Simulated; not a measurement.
How an unstable Ca3SiO structure lowers its energy

Theory: DFT PBE, scalar-relativistic, plane waves, PAW. Settings: cutoff 420 eV, Γ-centred meshes no coarser than 0.19 Å⁻¹ for metals and 0.3 Å⁻¹ for insulators (2π included), Gaussian smearing.

The start was the cubic perovskite type (Pm-3m, No. 221), relaxed within its symmetry. A cell of 5 atoms (1 times the primitive one) was then disturbed at random, relaxed without symmetry and relaxed once more on a fine mesh. The k mesh leaves about 4 meV/atom of noise in metals.

Before:

Space group Pm-3m (No. 221). a = 5.496 Å, b = 5.496 Å, c = 5.496 Å, α = 90.00°, β = 90.00°, γ = 90.00°
```csv
atom,site,symmetry,x,y,z
Ca,3c,4/mm.m,0.0000,0.5000,0.5000
Si,1b,m-3m,0.5000,0.5000,0.5000
O,1a,m-3m,0.0000,0.0000,0.0000
```

After:

```
Ca Si O
1.0
     3.93139    2.26979    3.66089
    -3.93139    2.26979    3.66089
     0.00000   -4.53957    3.66089
Ca Si O
3 1 1
Direct
  0.01411 0.58287 0.58287
  0.58287 0.01411 0.58287
  0.58287 0.58287 0.01411
  0.51183 0.51183 0.51183
  0.80832 0.80832 0.80832
```

Task: Is this a distortion of the same structure or a reconstruction, and what lowers the energy?

Result: A reconstruction, from Pm-3m (No. 221) to R3m (No. 160). Each Ca has on average 2 Ca contacts in place of 8, shorter on average (3.89 → 3.39 Å); Ca–O bonds form, at 2.15 Å.

Task: What does it gain?

Result: 798 meV/atom, with the volume going from 33.20 to 39.20 Å³/atom. Against the elements the energy goes from -0.14 to -0.94 eV/atom.

On the mesh the filled and empty bands stay up to 0.02 eV apart, little enough for the smearing to populate both, so at this level the crystal is a narrow-gap semiconductor or semimetal, not an ordinary metal.

Cost: 4 runs of about 5.6 core-minutes in all, on Oxide Virtual Turin-like Processor (Zen 5) (shared hosts).